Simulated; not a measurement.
# BaAgSeF: the cost of one run

Method: DFT PBE, scalar-relativistic, plane waves, PAW.

### Step 1. Starting point

Symmetry: P4/nmm, No. 129, tetragonal system. Conventional cell: a = 4.413 Å, b = 4.413 Å, c = 9.527 Å, α = 90.00°, β = 90.00°, γ = 90.00°. Ba (site symmetry 4mm) is surrounded by 4 F at 2.68 Å. Ag (site symmetry -4m2) is surrounded by 4 Se at 2.80 Å and 4 Ag at 3.12 Å. Se (site symmetry 4mm) is surrounded by 4 Ag at 2.80 Å. F (site symmetry -4m2) has 4 Ba at 2.68 Å as nearest neighbours.

As a file:

```
Ba Ag Se F
1.0
     4.41294    0.00000    0.00000
     0.00000    4.41294    0.00000
     0.00000    0.00000    9.52704
Ba Ag Se F
2 2 2 2
Direct
  0.00000 0.50000 0.83960
  0.50000 0.00000 0.16040
  0.50000 0.50000 0.50000
  0.00000 0.00000 0.50000
  0.00000 0.50000 0.31921
  0.50000 0.00000 0.68079
  0.50000 0.50000 0.00000
  0.00000 0.00000 0.00000
```

The structure comes from the Materials Project (structure only).

### Step 2. Probe: one point at the start

input.yaml

```yaml
crystal:
  lattice:
    - [4.412943, 0.0, 0.0]
    - [0.0, 4.412943, 0.0]
    - [0.0, 0.0, 9.527038]
  atoms:
    - { symbol: Ba, position: [0.0, 0.5, 0.839596] }
    - { symbol: Ba, position: [0.5, 0.0, 0.160404] }
    - { symbol: Ag, position: [0.5, 0.5, 0.5] }
    - { symbol: Ag, position: [0.0, 0.0, 0.5] }
    - { symbol: Se, position: [0.0, 0.5, 0.319206] }
    - { symbol: Se, position: [0.5, 0.0, 0.680794] }
    - { symbol: F, position: [0.5, 0.5, 0.0] }
    - { symbol: F, position: [0.0, 0.0, 0.0] }
basis:
  ecutwfc: 420
kpoints:
  mp_grid: { grid: [4, 4, 2] }
hamiltonian:
  xc: pbe
scf:
  occupations: { method: gaussian, width: 0.1 }
output:
  forces: true
  stress: true
  eigenvalues: true
```

Run with:

```bash
$ dft run input.yaml --threads 4 --pin off --max-ram 5120MiB --backend cpu --events-out ev --progress --plain --runs-dir out
```

What time and memory should one allow on 4 threads of an x86-64 CPU, shared host?

About 5 s, with a peak of 0.8 GiB.
